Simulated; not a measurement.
Input

```yaml
crystal:
  lattice:
    - [0.0, 3.8081113733, 3.8081113733]
    - [3.8081113733, 0.0, 3.8081113733]
    - [3.8081113733, 3.8081113733, 0.0]
  atoms:
    - { symbol: Cs, position: [0.0, 0.0, 0.0] }
hamiltonian:
  xc: rpbe
  pseudopotentials:
    kind: paw
    paw:
      Cs: "pseudopotentials/Cs.paw"
basis:
  ecutwfc: 420
  fft_grid_basis: typed
kpoints:
  mp_grid: { grid: [7, 7, 7], shift: [0, 0, 0] }
magnetization:
  spin_polarized: false
scf:
  occupations: { method: fermi_dirac, width: 0.1 }
relax:
  max_steps: 60
  f_tol: 0.01
  cell: {}
output:
  write_density: true
  write_potential: true
  elf: true
  volumetric_format: npy
```

and its output:

```
Engine: dft, aarch64-unknown-linux-gnu
Pseudopotentials: kind: paw
Pseudopotential: Cs, paw, valence charge 9, recommended cutoff 420 eV (normal) 
Functional definition: RPBE
  parameter kappa = 0.804
  parameter beta = 0.06672455060314922
  exchange = rpbe_x(kappa = kappa, mu = beta*pi^2/3)
  correlation = pbe_c(beta = beta)
Crystal: 1 atoms, lattice volume = 110.448 Å³
Basis set: ecut = 420 eV, 2109 PW (Γ), exchange–correlation on 72×72×72 points (8 copies of the dense FFT grid, shifted against one another)
Bands: 9, of which v1, the nominal top of the filled ones, is band 5 counted from 1 (4 counted from 0)
Symmetry: 48 space group operations
Space group: Fm-3m (ITA 225), of the structure as read, at distance tolerance 4.8e-5 Å
k-points: 20 of 343
Non-local potential: Cs, projectors of the file, l = 0: 3, l = 1: 2, l = 2: 2, l = 3: 2
PAW form: soft (Blöchl's): semilocal exchange-correlation on the pseudo side does not see the compensation charge
PAW frozen core: Cs, regenerated for the run's functional, and the local potential with it (the file was generated under x = pbe(κ = 0.804, μ = 0.2195149727645171), c = pbe(β = 0.06672455060314922))
PAW one-centre angular grid: Cs, 194 points (default); XC on 64 Gauss nodes
Initial density: superposition of atomic densities (neutral atoms: chi_scale 0, normalization atom), corrected by the library's trained network
Initial wavefunctions: pseudopotential atomic-orbital guess
Functional: x = rpbe, c = pbe(β = 0.06672455060314922)
SCF iter   1: F=—  HF=-5680.423079 eV  |F-HF|=—  |Δ(HF+E_count)|=         —  Δρ=8.04e-4  dr2=4.74e-4  ethr=1.77e-3  ⟨swp⟩=6.0  Hψ=1486  notcnv=0
SCF iter   2: F=—  HF=-5680.423855 eV  |F-HF|=—  |Δ(HF+E_count)|=   7.76e-4  Δρ=4.82e-4  dr2=2.17e-4  ethr=5.27e-6  ⟨swp⟩=2.2  Hψ=436  notcnv=0
SCF iter   3: F=—  HF=-5680.424191 eV  |F-HF|=—  |Δ(HF+E_count)|=   3.36e-4  Δρ=7.69e-5  dr2=2.00e-5  ethr=2.41e-6  ⟨swp⟩=3.0  Hψ=270  notcnv=0
SCF iter   4: F=—  HF=-5680.424206 eV  |F-HF|=—  |Δ(HF+E_count)|=   1.44e-5  Δρ=3.86e-5  dr2=5.31e-6  ethr=2.22e-7  ⟨swp⟩=1.7  Hψ=194  notcnv=0
SCF iter   5: F=—  HF=-5680.424210 eV  |F-HF|=—  |Δ(HF+E_count)|=   4.01e-6  Δρ=1.17e-5  dr2=5.42e-7  ethr=5.90e-8  ⟨swp⟩=1.9  Hψ=204  notcnv=0
SCF iter   6: F=-5680.424210 eV  HF=-5680.424210 eV  |F-HF|=3.49e-8  |Δ(HF+E_count)|=   2.04e-7  Δρ=4.31e-6  dr2=3.06e-8  ethr=1.11e-9  ⟨swp⟩=8.6  Hψ=962  notcnv=0
SCF 1 converged in 6 iterations: F = -5680.424210 eV  dr2 = 3.06e-8
relax step   1: F+E_penalty+E_count = -5680.42420978 eV  Δ(F+E_penalty+E_count) = +0.000e0 eV  max|allowed force component| = 0.000e0 eV/Å  Δτ_max = 0.0000 Å  P = +0.388 GPa  Ω = 110.448 Å³  (6 SCF iters, dr2 threshold 1.00e-7 eV, accepted)
...
iter 1 solved again at ethr=3.35e-8 eV; its pass at ethr=3.10e-3 eV (dr2=3.02e-6 eV) is discarded
SCF iter   1: F=—  HF=-5680.446926 eV  |F-HF|=—  |Δ(HF+E_count)|=         —  Δρ=2.80e-5  dr2=1.07e-7  ethr=3.35e-8  ⟨swp⟩=3.8  Hψ=2157  notcnv=0
SCF iter   2: F=—  HF=-5680.446928 eV  |F-HF|=—  |Δ(HF+E_count)|=   1.41e-6  Δρ=1.43e-5  dr2=2.76e-8  ethr=1.19e-9  ⟨swp⟩=2.0  Hψ=252  notcnv=0
SCF iter   3: F=—  HF=-5680.446928 eV  |F-HF|=—  |Δ(HF+E_count)|=   5.68e-7  Δρ=3.46e-7  dr2=5.52e-11  ethr=3.06e-10  ⟨swp⟩=2.0  Hψ=282  notcnv=0
SCF iter   4: F=—  HF=-5680.446928 eV  |F-HF|=—  |Δ(HF+E_count)|=  3.27e-10  Δρ=1.09e-7  dr2=1.33e-11  ethr=1.00e-12  ⟨swp⟩=7.5  Hψ=943  notcnv=0
SCF iter   5: F=-5680.446928 eV  HF=-5680.446928 eV  |F-HF|=1.82e-12  |Δ(HF+E_count)|=    0.00e0  Δρ=1.68e-8  dr2=1.71e-13  ethr=1.00e-12  ⟨swp⟩=5.0  Hψ=645  notcnv=0
SCF 5 converged in 5 iterations: F = -5680.446928 eV  dr2 = 1.71e-13
relax step   5: F+E_penalty+E_count = -5680.44692829 eV  Δ(F+E_penalty+E_count) = -1.331e-4 eV  max|allowed force component| = 0.000e0 eV/Å  Δτ_max = 0.0000 Å  P = +0.010 GPa  Ω = 131.023 Å³  stress off target by 1.05e-2 GPa  SCF on the basis re-selected at this cell (its energy is not comparable with the rows above)  (5 SCF iters)
basis re-selected at this cell: Δ(F+E_penalty+E_count) = -1.331e-4 eV, ΔP = +0.003 GPa vs the last step (what re-selecting the basis moved, of the pressure what is left beyond the Pulay correction that the steps carried, after the strain that the cell walked since its last selection, with what the two solves' SCF thresholds leave and, on support functions, any second-order correction that the steps lacked; it is no measure of the basis error at this ecutwfc). The dense FFT grid was sized anew with the basis: this SCF ran on 40×40×40 points, the steps before it on 36×36×36, so part of this shift can come from that change (see relax.cell in the input reference). This SCF's stress stands 1.05e-2 GPa from its target on what of the cell is left free (relax.cell.stress_tol is 5.00e-2 GPa) and its largest allowed force component is 0.00e0 eV/Å (relax.f_tol is 1.00e-2 eV/Å): within both
SCF converged after 5 iterations
Free energy (F): -5680.446928 eV
Harris-Foulkes:  -5680.446928 eV  (|F-HF|=1.82e-12)
Internal energy: -5680.409828 eV  (E = F + TS)
E sigma→0 (E₀):  -5680.428378 eV
Entropy (-TS):   -0.037100 eV (-37.100 meV/atom)
Fermi energy:    1.843960 eV
--- Per-component energies (eV) ---
  E_band       = -96.729271
  E_kinetic    = 140.742871
  E_local      = -417.556171  (includes V_loc(G=0)·N_el)
  E_nonlocal   = 29.631347
  E_hartree    = 147.548364
  E_xc         = -173.404004
  E_vxc        = -124.465318  (∫ρ·V_xc dr)
  E_paw        = -5075.682135  (= ΣΔE_a)
  E_vpaw       = -20.178730  (= ΣTr[D̂ρ^β])
  E_aug_tail   = -0.000001  (compensation charges beyond the density's cutoff)
  E_ewald      = -331.637401
  E_core_change = -0.052699  (= ΣΔE_core)
  E_smearing   = -0.037100  (= −TS)
  E_closure    = 0.000000  (closes the sum)
  Σ components = -5680.446928   (vs F -5680.446928, Δ=0.00e0)
--- Forces (eV/Å), atoms counted from 1 ---
  atom   1  Cs     0.00000000     0.00000000     0.00000000
  max |Σ_I F_I| component: 2.88e-32 eV/Å
--- Stress (GPa, compression-positive) ---
        0.010472      -0.000000      -0.000000
       -0.000000       0.010472      -0.000000
       -0.000000      -0.000000       0.010472
  P = ⅓ Tr σ = 0.0105 GPa (0.105 kbar)
--- Band table (eV; the first three rows and the last of 20) ---
  k-point 0: bands = ["-22.1417", "-8.9239", "-8.9239", "-8.9239", "0.3001", "4.2373", "4.2373", "4.2373", "5.2031"]
  k-point 1: bands = ["-22.1411", "-8.9398", "-8.9261", "-8.9261", "0.4845", "3.8850", "4.3082", "4.3082", "5.0693"]
  k-point 2: bands = ["-22.1398", "-8.9749", "-8.9311", "-8.9311", "0.9946", "3.2686", "4.2709", "4.2709", "5.2056"]
  k-point 19: bands = ["-22.1377", "-8.9815", "-8.9765", "-8.9511", "2.5705", "2.8286", "3.0055", "4.0443", "5.3643"]
--- Relaxed structure (4 steps of the walk, 4 accepted, 1 SCFs on fresh bases) ---
  F+E_penalty+E_count = -5680.44692829 eV   max|allowed force component| = 0.000e0 eV/Å   (the final SCF, on the basis selected at the relaxed cell)
  cell:  # Å, volume = 131.0234 Å³
    - [1.2947419950775708e-33, 4.03124877690315, 4.03124877690315]
    - [4.03124877690315, 6.1144464394747095e-34, 4.03124877690315]
    - [4.03124877690315, 4.03124877690315, 1.5913085704296983e-34]
  atoms:
    - { symbol: Cs, position: [0.0, 0.0, 0.0] }
```

Command:

```sh
dft run input.yaml --threads 2 --pin off --max-ram 5120MiB --backend cpu --events-out ev --progress --plain --runs-dir out
```

On 2 threads of Arm Neoverse V2 (shared host) this took about 3.9 s of wall time and 6.9 s of CPU time, with 0.36 GiB at the peak.
